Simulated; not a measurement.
The calculation used DFT PBE, scalar-relativistic, plane waves, PAW. Settings: cutoff 420 eV, Γ-centred meshes spaced at most about 0.3 Å⁻¹ (2π included), Gaussian smearing. No spin polarisation.

Temperature and zero-point effects are left out.

Two relaxed structures of ScAl₂N₃:

A.

```
CELL_PARAMETERS angstrom
3.25375 0.00000 0.00000
-1.62688 2.81783 0.00000
0.00000 0.00000 15.58434
ATOMIC_POSITIONS crystal
Sc 0.66667 0.33333 0.49773
Sc 0.33333 0.66667 0.99773
Al 0.66667 0.33333 0.17202
Al 0.66667 0.33333 0.82854
Al 0.33333 0.66667 0.32854
Al 0.33333 0.66667 0.67202
N 0.66667 0.33333 0.29482
N 0.66667 0.33333 0.63650
N 0.66667 0.33333 0.95039
N 0.33333 0.66667 0.13650
N 0.33333 0.66667 0.45038
N 0.33333 0.66667 0.79482
```

B.

```
CELL_PARAMETERS angstrom
-1.51537 1.51537 6.28068
1.51537 -1.51537 6.28068
1.51537 1.51537 -6.28068
ATOMIC_POSITIONS crystal
Sc 0.50000 0.50000 0.00000
Al 0.82985 0.82985 0.00000
Al 0.17015 0.17015 0.00000
N 0.00000 0.00000 0.00000
N 0.67357 0.67357 0.00000
N 0.32643 0.32643 0.00000
```

Question: Which form is favoured at zero pressure, and by what margin per atom?

Answer: A is lower, by 68 meV/atom. A has Sc and Al ordered on wurtzite sites, space group P6_3mc (No. 186), 11.9 Å³/atom and a gap of 3.22 eV on its mesh; B has Sc and Al ordered on rock salt sites, space group I4/mmm (No. 139), 9.6 Å³/atom and a gap of 0.73 eV. Counting N atoms around Al and Sc (those within 1.25 times the shortest such distance or 1.15 times the sum of covalent radii, 1.27 where that leaves under three), A has Sc 4, Al 4 and B has Sc 6, Al 6. The lower one is the more open, so pressure narrows the difference. Both come from invented guesses. The lowest form computed isn't among them: it has Sc and Al ordered on wurtzite sites, space group Cmc2_1 (No. 36), 11.7 Å³/atom and lies 61 meV/atom below the best shown.

Kohn–Sham gaps at this level usually fall short of measured ones. Cells relaxed within their symmetry can be saddle points. Some structure types and database cells were kept out of the candidates from the start, so a known form may be missing.
